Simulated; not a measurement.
Antifluorite Rb2Te (r2SCAN geometry), in the program:

```
Te Rb
1.0
     0.00000    4.27617    4.27617
     4.27617    0.00000    4.27617
     4.27617    4.27617    0.00000
Te Rb
1 2
Cartesian
  0.0000 0.0000 0.0000
  2.1381 2.1381 2.1381
  6.4143 6.4143 6.4143
```

G0W0@PBE with 588 empty bands, a screening cutoff of 140 eV and a 4×4×4 mesh (PAW, contour deformation) gives 3.274 eV over the mesh points, from a PBE gap of 1.915 eV; it sums over 605 bands with 609 plane waves in the screening and a wave cutoff of 420 eV. G0W0 values are finite-basis, finite-mesh values. Calculated for a static, non-magnetic cell.

**Question.** Estimate the gap with frequency model Godby-Needs pole.

**Answer.** 3.333 eV (+0.059 eV), from a Kohn-Sham gap of 1.915 eV.

**Question.** Estimate the gap with empty bands 254, screening cutoff 80 eV.

**Answer.** 3.177 eV (-0.097 eV), from a Kohn-Sham gap of 1.915 eV.

No spin-orbit coupling is included; it can move band edges with weight on the heavy atoms by tenths of an eV.

Time and hardware: 3 timed runs behind this (inputs of 3 atoms) took 2.6 to 15 min of wall time each, on 2 threads (processor not recorded). Launch command: `dft run input.yaml --threads 2 --pin off --max-ram 3686MiB --backend cpu --events-out ev --progress --plain --runs-dir out`. The program was a development build.
